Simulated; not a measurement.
Method: DFT PBE, scalar-relativistic, plane waves, PAW. Settings: cutoff 420 eV, Γ-centred meshes spaced at most about 0.3 Å⁻¹, and about 0.25 Å⁻¹ or finer for metals (2π included), Gaussian smearing. No spin polarisation.

Temperature and zero-point effects are left out.

Compare these two cells of Y3SnI4, each relaxed at this level.

A.

```yaml
crystal:
  lattice:
    - [6.35252, 0.00000, 0.00000]
    - [0.00000, 6.35252, 0.00000]
    - [0.00000, 0.00000, 6.35252]
  atoms:
    - { symbol: Y, position: [0.00000, 0.50000, 0.50000] }
    - { symbol: Y, position: [0.50000, 0.00000, 0.50000] }
    - { symbol: Y, position: [0.50000, 0.50000, 0.00000] }
    - { symbol: Sn, position: [0.00000, 0.00000, 0.00000] }
    - { symbol: I, position: [0.50000, 0.00000, 0.00000] }
    - { symbol: I, position: [0.50000, 0.50000, 0.50000] }
    - { symbol: I, position: [0.00000, 0.00000, 0.50000] }
    - { symbol: I, position: [0.00000, 0.50000, 0.00000] }
```

B.

```yaml
crystal:
  lattice:
    - [3.76944, 0.00000, 0.00000]
    - [0.00000, 3.76944, 0.00000]
    - [0.00000, 0.00000, 20.70976]
  atoms:
    - { symbol: Y, position: [0.00000, 0.00000, 0.74615] }
    - { symbol: Y, position: [0.50000, 0.50000, 0.50000] }
    - { symbol: Y, position: [0.00000, 0.00000, 0.25385] }
    - { symbol: Sn, position: [0.50000, 0.50000, 0.00000] }
    - { symbol: I, position: [0.00000, 0.50000, 0.37633] }
    - { symbol: I, position: [0.50000, 0.00000, 0.13949] }
    - { symbol: I, position: [0.00000, 0.50000, 0.86051] }
    - { symbol: I, position: [0.50000, 0.00000, 0.62367] }
```

Task: Which form is favoured at zero pressure, and by what margin per atom?

Result: B is lower, by 198 meV/atom. A has Y and Sn ordered on rock salt sites, space group Pm-3m (No. 221), 32.0 Å³/atom and no gap on its mesh; B has space group P-4m2 (No. 115), 36.8 Å³/atom and no gap. Counting I atoms around Sn and Y (those within 1.25 times the shortest such distance or 1.15 times the sum of covalent radii, 1.27 where that leaves under three; the shortest distance is added where it exceeds 1.18 times the sum of covalent radii), A has Y 6, Sn 6 and B has Y 4, Sn 4 from 3.4 Å. The lower one is the more open, so pressure narrows the difference. Both come from invented guesses.

These runs have no spin–orbit coupling, which can matter for I. In Pm-3m, P-4m2 an odd number of electrons in the primitive cell allows no gap without spin; a larger cell or a magnetic state could open one. A magnetic state wasn't ruled out in cells without spin, among them Pm-3m, P-4m2. Cells relaxed within their symmetry can be saddle points.
